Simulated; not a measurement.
Crystal: PtRh.

```
CELL_PARAMETERS angstrom
0.00000 2.58333 2.58333
2.58333 0.00000 2.58333
2.58333 2.58333 0.00000
ATOMIC_POSITIONS crystal
Rh 0.50000 0.50000 0.50000
Pt 0.00000 0.00000 0.00000
```

The cell was built by a generator and needn't be a form met in nature.

```yaml
Program: an electronic-structure code
Task: relaxation of cell and atoms
Functional: LDA
Potentials_or_basis: built-in PAW
Cutoff: "420 eV (not typed: the program's choice for these potentials)"
k_mesh: 7 × 7 × 7
Occupations: fermi-dirac, width 0.05 eV
Spin: spin-orbit coupling, no magnetisation
```

At the start: volume 17.24 Å³/atom.

Where does the relaxation end?

It ends after 5 steps and the volume is 16.20 Å³/atom (-6.0 %); space group Fm-3m (No. 225, to 0.05 Å).

Step by step:
```
step  energy change (eV)  largest force (eV/Å)  volume (Å³)
   1              0.0000                0.0000        34.48
   2             -0.0827                0.0000        32.66
   3             -0.0842                0.0000        32.36
   4             -0.0843                0.0000        32.40
   5             -0.0836                0.0000        32.40
```

Final structure:
```
Rh Pt
1.0
     0.00000    2.53023    2.53023
     2.53023    0.00000    2.53023
     2.53023    2.53023    0.00000
Rh Pt
1 1
Direct
  0.50000 0.50000 0.50000
  0.00000 0.00000 0.00000
```

Caveat: the plane-wave basis is chosen anew once the cell has moved, so the energies of steps on either side of that aren't comparable; the PAW data sets come from PBE, with cores solved anew for the run's functional, which leaves a small shift of forces and pressure.

Cost: the LDA cell relaxation with spin-orbit coupling behind this (2 atoms in its input) took 6 s on 2 threads of AMD EPYC 9R45 (Zen 5), with a peak memory of 0.52 GiB. The command was `dft run input.yaml --threads 2 --pin off --max-ram 5632MiB --backend cpu --events-out ev --progress --plain --runs-dir out`. The host was shared with other jobs. The program was a development build.
